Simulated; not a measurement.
Guessed and relaxed cells of TaS2

A trial structure of TaS2 was built thus: sheets of the TaS2 type as a bilayer (elements of the layers in order: TaS2 (TaS2 type), TaS2 (TaS2 type)). A sheet's type names the database crystal that the layer was cut from. Its size is a rough estimate.

The sheet is periodic along a and b; c holds vacuum. Symmetry isn't written into the files.

start.cif

```cif
data_structure
_symmetry_space_group_name_H-M 'P 1'
_symmetry_Int_Tables_number 1
_cell_length_a 3.3500
_cell_length_b 3.3500
_cell_length_c 23.0000
_cell_angle_alpha 90.000
_cell_angle_beta 90.000
_cell_angle_gamma 120.000
_cell_volume 223.54
loop_
_atom_site_label
_atom_site_type_symbol
_atom_site_fract_x
_atom_site_fract_y
_atom_site_fract_z
_atom_site_occupancy
Ta1 Ta 0.00000 0.00000 0.37174 1
Ta2 Ta 0.33333 0.66667 0.62826 1
S1 S 0.33333 0.66667 0.30804 1
S2 S 0.66667 0.33333 0.43543 1
S3 S 0.00000 0.00000 0.56457 1
S4 S 0.66667 0.33333 0.69196 1
```

The calculation used an electronic-structure code, DFT PBE+D3(BJ), scalar-relativistic, plane waves, PAW. Cutoff 420 eV, Gaussian smearing, Γ-centred meshes. In-plane cell and atoms relax first on a coarse mesh and then on a finer one. In metals the finer mesh still leaves noise of several meV/atom or more. The steps can't lower the symmetry of their start. No spin polarisation in the relaxation; trial moments died out in a coarse test.

end.cif

```cif
data_structure
_symmetry_space_group_name_H-M 'P 1'
_symmetry_Int_Tables_number 1
_cell_length_a 3.3376
_cell_length_b 3.3376
_cell_length_c 41.4600
_cell_angle_alpha 90.000
_cell_angle_beta 90.000
_cell_angle_gamma 120.000
_cell_volume 399.98
loop_
_atom_site_label
_atom_site_type_symbol
_atom_site_fract_x
_atom_site_fract_y
_atom_site_fract_z
_atom_site_occupancy
Ta1 Ta 0.00000 0.00000 0.20629 1
Ta2 Ta 0.33333 0.66667 0.34844 1
S1 S 0.33333 0.66667 0.16901 1
S2 S 0.66667 0.33333 0.24344 1
S3 S 0.00000 0.00000 0.31134 1
S4 S 0.66667 0.33333 0.38574 1
```

The symmetry stays p3m1 (No. 69). The area per atom shrinks by 0.7 %, from 1.6 to 1.6 Å². The shortest distance goes from 2.43 Å (Ta–S) to 2.47 Å (Ta–S). The program sets the height of the box itself, so the height of the cell differs between start and end.

```
Layer group                                : p3m1 (No. 69)
In-plane cell                              : a = 3.338 Å, b = 3.338 Å, γ = 120.0°
Area per atom                              : 1.61 Å²
Thickness between the outermost nuclei     : 8.99 Å
Energy over the elements                   : −1.02 eV/atom
Gap on the 12×12×1 mesh of the 6-atom cell : 0 eV (a metal)
```

Formation energies are uncorrected and refer to the elements' standard structures at the same level. Whether it is stable depends on the other phases of the system, which aren't compared here.

The last run used Gaussian smearing of 0.10 eV. These runs have no spin–orbit coupling, which can matter for Ta. Symmetry constrained the relaxation, so the result can be a saddle point. In all, the 3 runs took 2.7 min on 1 thread of Arm Neoverse V2 (shared host).
